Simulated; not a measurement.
**Calculated 75As nuclear quadrupole resonance for As₂O₃**

Cell: a COD entry whose atoms were relaxed with PBE, the cell held.

Space group Fd-3m:1 (No. 227); a = 11.0600 Å.

```
site  Wyckoff  site symmetry       x       y       z
  As      32e            .3m  0.8954  0.8954  0.3954
   O      48f           2.mm  0.1780  0.5000  0.0000
```

One atom of each set is listed; the run and its k-mesh use a cell of 20 atoms with edges of 7.82, 7.82, 7.82 Å.

Level of theory: DFT, r2SCAN, plane waves and PAW, scalar-relativistic, 500 eV cutoff, Γ-centred 3×3×3 k-points, Fermi–Dirac smearing 0.02 eV.

75As: I = 3/2, Q = 311.0 mb (year-2017 value). Static lattice, zero field.

Problem. Predict the zero-field 75As lines of each site.

Solution. For I = 3/2 there is one line, ν = (|C_Q|/2)(1 + η²/3)^½.

```
site  atoms  V_zz (10²¹ V/m²)  C_Q (MHz)     η  line frequencies (MHz)
  As      8             -27.7       -208  0.00                   104.1
```

An axis of threefold or higher order runs through As, so V_zz lies along it and η is zero.

The largest force is 0.6 eV/Å, so the atoms aren't at the calculated equilibrium and relaxing them would move these values. The database positions were far from equilibrium, so the relaxed structure may not be the compound's real one.

The run took 32 s of wall time (32 s of CPU time) and 1.5 GiB at its peak, on 1 thread of Arm Neoverse V1 (aarch64; 8 cores open to the job, memory cap 2.5 GiB, no GPU), a shared host with a load of 0.8 a core.
